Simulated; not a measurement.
# Y started on an In site and Y started on an In site, 8.80 Å apart on the ideal sites in bixbyite In2O3, 80 atoms, charge 0 (first site at 0.534, 0.500, 0.250 in fractions of the cell)

All numbers come from an electronic-structure code (PAW, plane waves, no spin–orbit coupling) at the single k point (¼, ¼, ¼) without its symmetry partners. The atoms were relaxed with PBEsol in a fixed cell; other functionals are single points on those atoms unless said otherwise. The valence top and gap of the host come from its small cell on a dense mesh, with the band extrema sought between the mesh points, lined up by the mean potential, PBEsol gap 1.04 eV, HSE06 gap 2.59 eV, r²SCAN gap 1.65 eV.

Relaxed structure:

```
In Y O
1.0
    10.16144    0.00000    0.00000
     0.00000   10.16144    0.00000
     0.00000    0.00000   10.16144
In Y O
30 2 48
Direct
  0.24769 0.24857 0.24836
  0.46629 0.99973 0.24987
  0.24815 0.46563 0.99923
  0.74816 0.03386 0.00054
  0.00039 0.25061 0.46550
  0.00039 0.74882 0.03430
  0.03316 0.49973 0.24989
  0.25101 0.03408 0.49841
  0.49859 0.24831 0.03268
  0.75100 0.53408 0.99842
  0.25101 0.96530 0.00133
  0.50039 0.24882 0.53430
  0.53316 0.99973 0.74989
  0.96579 0.99974 0.24988
  0.75110 0.24859 0.24920
  0.75102 0.46530 0.50134
  0.24816 0.53386 0.50053
  0.99860 0.74832 0.53269
  0.99860 0.25117 0.96705
  0.24769 0.75087 0.25139
  0.49861 0.75116 0.46705
  0.25110 0.25087 0.75051
  0.46578 0.49974 0.74987
  0.74769 0.74857 0.74835
  0.25110 0.74860 0.74920
  0.75111 0.75087 0.25051
  0.74768 0.25087 0.75140
  0.96630 0.49973 0.74988
  0.74816 0.96562 0.49922
  0.50039 0.75061 0.96550
  0.03405 0.99971 0.74989
  0.53405 0.49970 0.24990
  0.39017 0.15558 0.38145
  0.61266 0.34285 0.38348
  0.11267 0.15652 0.61629
  0.37725 0.38740 0.15247
  0.37734 0.61210 0.34738
  0.61784 0.10952 0.15470
  0.15433 0.38182 0.38938
  0.34603 0.38207 0.60906
  0.15431 0.61761 0.11038
  0.10688 0.34621 0.11823
  0.11767 0.10946 0.34511
  0.34629 0.11622 0.11094
  0.61266 0.65652 0.11630
  0.39007 0.84385 0.11828
  0.84603 0.88207 0.10906
  0.65601 0.37811 0.10424
  0.87734 0.11211 0.84738
  0.65431 0.11761 0.61039
  0.84604 0.11738 0.39057
  0.38128 0.10944 0.65450
  0.89008 0.34385 0.61829
  0.89029 0.15346 0.11819
  0.88128 0.39007 0.34527
  0.88128 0.60944 0.15450
  0.11264 0.84286 0.88347
  0.11784 0.60952 0.65471
  0.11782 0.38987 0.84504
  0.10698 0.65326 0.38155
  0.61782 0.88987 0.34503
  0.11761 0.89003 0.15465
  0.34632 0.88323 0.38875
  0.15602 0.87812 0.60425
  0.34604 0.61738 0.89056
  0.39026 0.34607 0.88157
  0.60697 0.15326 0.88154
  0.15607 0.12131 0.89558
  0.89017 0.65558 0.88145
  0.87725 0.88741 0.65247
  0.65433 0.88182 0.88939
  0.60689 0.84621 0.61822
  0.39029 0.65346 0.61818
  0.89027 0.84607 0.38157
  0.61767 0.60945 0.84511
  0.61761 0.39003 0.65465
  0.38128 0.89007 0.84526
  0.84630 0.61623 0.61094
  0.65609 0.62131 0.39557
  0.84631 0.38323 0.88876
```

Chemical potentials μ are those of reference phases of the elements at zero temperature by the same functional (the usual solids, diamond for C, grey Sn, and the molecules H2, N2, O2, F2, Cl2, Br2 and S8).

```tsv
functional	E(defect) − E(host) − Σ nμ + q·E_VBM (eV)	monopole (eV)	alignment (eV)	formation energy at E_F = VBM (eV)	moment (μB)	wall time, shared host
PBEsol	-9.35	0.00	0.00	-9.35	0 (no spin)	3.7 s on NVIDIA GB200 (relaxation)
HSE06	-10.02	0.00	0.00	-10.02	0 (no spin)	24 s on NVIDIA GB200
r²SCAN	-9.55	0.00	0.00	-9.55	0 (no spin)	4.2 s on NVIDIA GB200
```

HSE06 one-electron levels near the gap (the ten most localised at most), from the host's valence top:

```tsv
level (eV)	spin	filling	atoms sharing it	element of the atom with most weight
-0.12	both	2.00	45.8	spread
-0.08	both	2.00	40.1	spread
-0.07	both	2.00	41.7	spread
-0.05	both	2.00	46.4	spread
-0.04	both	2.00	46.6	spread
-0.03	both	2.00	44.0	spread
-0.03	both	2.00	45.2	spread
-0.02	both	2.00	46.2	spread
0.03	both	2.00	43.9	spread
0.09	both	2.00	43.6	spread
```

r²SCAN one-electron levels near the gap (the ten most localised at most), from the host's valence top:

| level (eV) | spin | filling | atoms sharing it | element of the atom with most weight |
| --- | --- | --- | --- | --- |
| -0.10 | both | 2.00 | 45.5 | spread |
| -0.10 | both | 2.00 | 48.4 | spread |
| -0.07 | both | 2.00 | 44.0 | spread |
| -0.06 | both | 2.00 | 42.9 | spread |
| -0.05 | both | 2.00 | 45.7 | spread |
| -0.03 | both | 2.00 | 43.5 | spread |
| -0.02 | both | 2.00 | 46.0 | spread |
| -0.01 | both | 2.00 | 47.3 | spread |
| 0.04 | both | 2.00 | 43.7 | spread |
| 0.09 | both | 2.00 | 42.5 | spread |

All elements are taken at their own reference at once; growth conditions shift these energies, within the limits that competing phases set.

One k point and a cell of this size can leave errors of several tenths of an eV in such numbers.

Replacing two In atoms with Y is strongly exothermic relative to the elemental metals with all three functionals, from -9.35 eV in PBEsol to -10.02 eV in HSE06. The main reason is the exchange of In–O for Y–O bonding: yttrium is much more electropositive, and its oxide is far more strongly bound than indium oxide. This gain evidently outweighs the strain expected from placing the larger Y³⁺ ion in the lattice. The spread between functionals probably reflects their different balance between oxide bonding and the metallic references.

Y³⁺ is isovalent with In³⁺, so neutral substitution should supply neither carriers nor a partly filled d shell. The listed occupied states fit this picture, being spread over many atoms like valence-band states rather than bound to yttrium, though their closeness to the band edge precludes a firm assignment. The large energy gain is not evidence that the two Y atoms attract each other, which would require comparison with separated substituents.
